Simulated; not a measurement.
MoSe₂ as a 2H monolayer, relaxed with r2SCAN: 4 runs in a PAW code, each a calculation of independent-particle optics. The sheet's in-plane cell has a = 3.319 Å, b = 3.319 Å (γ = 120.0°), and its outermost atoms lie 3.31 Å apart along the normal. Mo is surrounded by 6 Se at 2.53 Å; Se is surrounded by 3 Mo at 2.53 Å. Spin-unpolarised throughout; all numbers are computed.

```yaml
crystal:
  lattice:
    - [3.31893, 0.00000, 0.00000]
    - [-1.65946, 2.87427, 0.00000]
    - [0.00000, 0.00000, 30.97772]
  atoms:
    - { symbol: Mo, position: [0.33333, 0.66667, 0.29053] }
    - { symbol: Se, position: [0.66667, 0.33333, 0.34390] }
    - { symbol: Se, position: [0.66667, 0.33333, 0.23716] }
```
Two periodic directions, a and b.

On meshes this coarse, single peaks can be features of the mesh. No local fields, no excitons; the zone sum runs over the cells of the mesh, and ε∞ includes the bands left out of the spectrum. Up to four peaks are listed, those above 15 % of the tallest and inside the complete range; the four can differ from row to row.

```tsv
functional	k mesh	broadening (eV)	scissors (eV)	range (eV)	direct gap on the mesh before scissors (eV)	ε∞ xx	ε∞ yy	ε∞ zz	complete up to (eV)	tallest peaks of mean ε₂ (eV)
PBE	12×12×1	0.1	0.00	0–13	1.43	4.42	4.42	2.68	13.0	2.45 3.05 4.00 4.70
r2SCAN	12×12×1	0.1	0.00	0–13	1.52	4.12	4.12	2.55	13.0	2.65 3.10 3.60 4.25
LDA	12×12×1	0.1	0.00	0–13	1.43	4.47	4.47	2.70	13.0	2.45 3.00 3.95 4.65
```

Q: Estimate from these rows what the further settings give.
```tsv
functional	k mesh	broadening (eV)	scissors (eV)	range (eV)
PBE	12×12×1	0.1	0.43 (to HSE06)	0–13
```

A:
```
functional   k mesh  broadening (eV)    scissors (eV)  range (eV)  direct gap on the mesh before scissors (eV)  ε∞ xx  ε∞ yy  ε∞ zz  complete up to (eV)  tallest peaks of mean ε₂ (eV)
       PBE  12×12×1              0.1  0.43 (to HSE06)        0–13                                         1.43   4.01   4.01   2.57                 13.0            2.90 3.45 4.40 5.15
```

A sheet's ε refers to the whole height of the cell: ε − 1 falls as one over that height, zz lacks the depolarisation, and means are over the plane.

Spin-orbit coupling is left out.

Timing: 4 timed runs behind this (inputs of 3 atoms) needed 2.4 to 3.6 min of wall time each, on 4 threads of Arm Neoverse V1. Launch command: `dft run input.yaml --threads 4 --pin off --max-ram 5529MiB --backend cpu --events-out ev --progress --plain --runs-dir out`. The hosts were shared, so the times are rough. The program was a development build.
